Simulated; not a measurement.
Gd2SeO2 in the Ce2O2S-type structure

Level of theory: DFT, r²SCAN, scalar-relativistic, collinear spin; plane waves to 500 eV with PAW datasets, 8×8×4 k-mesh, Gaussian smearing of 0.05 eV; PAW files: the program's generated set soft_2.

```yaml
crystal:
  lattice:
    - [3.89151, 0.00000, 0.00000]
    - [-1.94576, 3.37015, 0.00000]
    - [0.00000, 0.00000, 6.87710]
  atoms:
    - { symbol: Gd, position: [0.33333, 0.66667, 0.28985] }
    - { symbol: Gd, position: [0.66667, 0.33333, 0.71015] }
    - { symbol: O, position: [0.33333, 0.66667, 0.62498] }
    - { symbol: O, position: [0.66667, 0.33333, 0.37502] }
    - { symbol: Se, position: [0.00000, 0.00000, 0.00000] }
```

The start was a prototype's sites filled with these elements; the Crystallography Open Database holds the compound in this structure.

The geometry is fixed. Moments are started on Gd in several ways. Signs follow the order of those atoms.

**Question.** Rank the starts by the energy at which they end, lowest first (meV/atom from the last run of the relaxation).
A. antiferromagnetic in the cell, signs +-
B. ferromagnetic
C. no spin polarisation

**Answer.** A (-1.9), B (0.0), C (3516.6).

| start | largest typed moment (μB) | ΔE (meV/atom) | gap on the mesh (eV) | P (GPa) | final spin moments (μB) |
| --- | --- | --- | --- | --- | --- |
| ferromagnetic | 7.55 | 0.0 | 2.22 | 0.0 | Gd 6.86 |
| no spin polarisation | 0.00 | 3516.6 | metal | -1.5 | none |
| antiferromagnetic in the cell, signs +- | 7.00 | -1.9 | 2.53 | -0.1 | Gd 6.86, -6.86 |

The next distinct energy lies only 1.9 meV/atom above the lowest at one geometry; relaxing each state, or a finer mesh, could change the order.

One antiparallel order alone stands against the parallel one, so the ranking is far from complete.

The atoms aren't at rest in: no spin polarisation (forces up to 0.31 eV/Å), so relaxing would lower that row.

The row without spin polarisation prices the pairing of the open shell's electrons, not a magnetic ordering energy.

Only orders that fit these small cells were tried, so the real crystal's order may be another.

Hund's first rule gives Gd³⁺ with 7 f electrons 7 unpaired spins, a spin moment of 7 μB; the run has 6.86 μB on Gd (atomic spheres) and 7.09 f electrons on orthogonalised orbitals. The moment is close to the ion's, so in this run the shell is localised and nearly fully polarised.

Semilocal functionals without a U place occupied f levels too high and empty ones too low, so gaps that touch them come out too small. Spin–orbit coupling, which matters for such heavy elements, is left out. Site moments are of spin, integrated over atomic spheres.

Cost: 5 of the runs behind this (inputs of 5 atoms) took 21 s to 1.9 min of wall time each (median 56 s), on 4 threads of Arm Neoverse V1. Of these: r2SCAN single point (3 runs), 21 s to 1.9 min each; r2SCAN fixed-volume relaxation, 56 s. Launch command: `dft run input.yaml --threads 4 --pin off --max-ram 8192MiB --backend cpu --events-out ev --progress --plain --runs-dir out`. Each time covers all that its run computed. The hosts were shared with other jobs. The program was a development build.
